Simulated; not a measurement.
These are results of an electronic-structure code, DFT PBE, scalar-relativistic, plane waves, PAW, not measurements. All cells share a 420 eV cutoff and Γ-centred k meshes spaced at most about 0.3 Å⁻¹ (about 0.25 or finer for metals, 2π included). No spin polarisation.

Temperature and zero-point effects are left out.

Compare these two cells of Zr4Ge3Ir, each relaxed at this level.

A.

```
Zr Ge Ir
1.0
    -5.20567    5.20567    2.71848
     5.20567   -5.20567    2.71848
     5.20567    5.20567   -2.71848
Zr Ge Ir
8 6 2
Direct
  0.27960 0.42010 0.69970
  0.92010 0.77960 0.69970
  0.07990 0.22040 0.30030
  0.72040 0.57990 0.30030
  0.22040 0.92010 0.14050
  0.57990 0.27960 0.85950
  0.77960 0.07990 0.85950
  0.42010 0.72040 0.14050
  0.25000 0.25000 0.00000
  0.75000 0.75000 0.00000
  0.15233 0.65233 0.80467
  0.84767 0.34767 0.19533
  0.34767 0.15233 0.50000
  0.65233 0.84767 0.50000
  0.75000 0.25000 0.50000
  0.25000 0.75000 0.50000
```

B.

```
Zr Ge Ir
1.0
     4.07537    0.00000    0.00000
    -2.03768    3.52937    0.00000
     0.00000    0.00000   11.43648
Zr Ge Ir
4 3 1
Direct
  0.33333 0.66667 0.87926
  0.33333 0.66667 0.37457
  0.66667 0.33333 0.12074
  0.66667 0.33333 0.62543
  0.00000 0.00000 0.50000
  0.00000 0.00000 0.24382
  0.00000 0.00000 0.75618
  0.00000 0.00000 0.00000
```

Question: Which form is favoured at zero pressure, and by what margin per atom?

Answer: A is lower, by 6 meV/atom. A has space group I4/mcm (No. 140), 18.4 Å³/atom and no gap on its mesh; B has space group P-3m1 (No. 164), 20.6 Å³/atom and no gap. Counting Ge atoms around Ir and Zr (those within 1.25 times the shortest such distance or 1.15 times the sum of covalent radii, 1.27 where that leaves under three; a slash parts the counts of unlike sites), A has Zr 6, Ir 4 and B has Zr 3/6, Ir 2. The denser one is the lower, and pressure would at first widen the difference. In A, around Zr lie 4 Ge at 2.76–2.88 Å, 1 Zr at 2.94 Å, 2 Ge at 3.12 Å, 2 Zr at 3.19 Å, 2 Ir at 3.32 Å and 4 Zr at 3.42–3.45 Å; Ge on a site of symmetry 422 is surrounded by 2 Ge at 2.72 Å and 8 Zr at 2.79 Å; Ir is surrounded by 4 Ge at 2.62 Å, 2 Ir at 2.72 Å and 8 Zr at 3.32 Å; 1 more site not described. In B, around Zr on its first site lie 3 Ir at 2.73 Å and 3 Ge at 2.74 Å; around Ge on a site of symmetry -3m lie 6 Zr at 2.76 Å and 2 Ge at 2.93 Å; Ir is surrounded by 6 Zr at 2.73 Å and 2 Ge at 2.79 Å; 2 more sites not described. Both come from invented guesses. The lowest form computed isn't among them: it has space group Pm (No. 6), 19.2 Å³/atom and lies 88 meV/atom below the best shown.

The k mesh leaves some 4 meV/atom of noise in the energy of each metallic cell. These runs have no spin–orbit coupling, which can matter for Ir. Cells relaxed within their symmetry can be saddle points. Some candidate types were left out of the draw beforehand, so a known form may be missing.
